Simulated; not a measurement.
All numbers below come from an electronic-structure code, DFT PBE, scalar-relativistic, plane waves, PAW. Settings: cutoff 420 eV, Γ-centred meshes spaced at most about 0.3 Å⁻¹, and about 0.25 Å⁻¹ or finer for metals (2π included), Gaussian smearing. No spin polarisation.

All energies are static (0 K, no zero-point motion).

Two forms of InSb2As3 were relaxed alike.

A.

```
In Sb As
1.0
     4.83934    0.00000    0.00000
    -2.41967    4.19099    0.00000
     0.00000    0.00000    9.01346
In Sb As
1 2 3
Direct
  0.00000 0.00000 0.52338
  0.33333 0.66667 0.84134
  0.33333 0.66667 0.16344
  0.66667 0.33333 0.46001
  0.66667 0.33333 0.18510
  0.00000 0.00000 0.82672
```

B.

```
In Sb As
1.0
     4.13814    0.00000    0.00000
    -2.06907    3.58374    0.00000
     0.00000    0.00000   11.21950
In Sb As
1 2 3
Direct
  0.33333 0.66667 0.54602
  0.00000 0.00000 0.78262
  0.00000 0.00000 0.21710
  0.66667 0.33333 0.45532
  0.66667 0.33333 0.08954
  0.33333 0.66667 0.90940
```

Question: Which is lower in energy, and by how much?

Answer: A is lower, by 32 meV/atom. A has space group P3m1 (No. 156), 30.5 Å³/atom and no gap on its mesh; B has space group P3m1 (No. 156), 27.7 Å³/atom and no gap. Counting As atoms around In and Sb (those within 1.25 times the shortest such distance or 1.15 times the sum of covalent radii), A has In 4, Sb 3 and B has In 3, Sb 3. A holds Sb–Sb pairs (shortest 2.90 Å) and As–As pairs (shortest 2.48 Å); in B the shortest Sb–Sb distance is 4.14 Å and the shortest As–As distance is 3.13 Å. Even the lower one lies +0.05 eV/atom against the reference forms of the elements (uncorrected), so neither is stable at this level. Both come from invented guesses. The lowest form computed isn't among them: it has space group Cm (No. 8), 26.0 Å³/atom and lies 61 meV/atom below the best shown.

Weakly bound directions are ill-defined at this level, which has no dispersion term (P3m1 at 27.7 Å³/atom), and this can change margins and order among such cells. Spin–orbit coupling, which can matter for Sb, is left out. Cells relaxed within their symmetry can be saddle points. Some candidate types were left out of the draw beforehand, so a known form may be missing.

A's small advantage probably comes from covalent links along the stacking axis. Its Sb–Sb and As–As pairs are at ordinary single-bond lengths, and In gains a fourth As neighbour. The price is strain: the In–As and Sb–As sheets are nearly flat, and three of the four In–As contacts are stretched well beyond those in zinc-blende InAs. B instead stacks buckled bilayers, much as in grey arsenic. This suits pyramidal Sb and As with their lone pairs, but leaves In three-coordinate, short of its usual tetrahedral bonding. Its As–As contact of 3.13 Å is an interlayer one, not a full bond. Dispersion would probably favour the denser, layered B, so the preference for cross-linking is tentative.

The unshown Cm form would fall marginally below the elements, but that doesn't establish a stable compound: the more demanding comparison is with InAs plus As–Sb phases, since InAs is itself strongly bound relative to its elements.
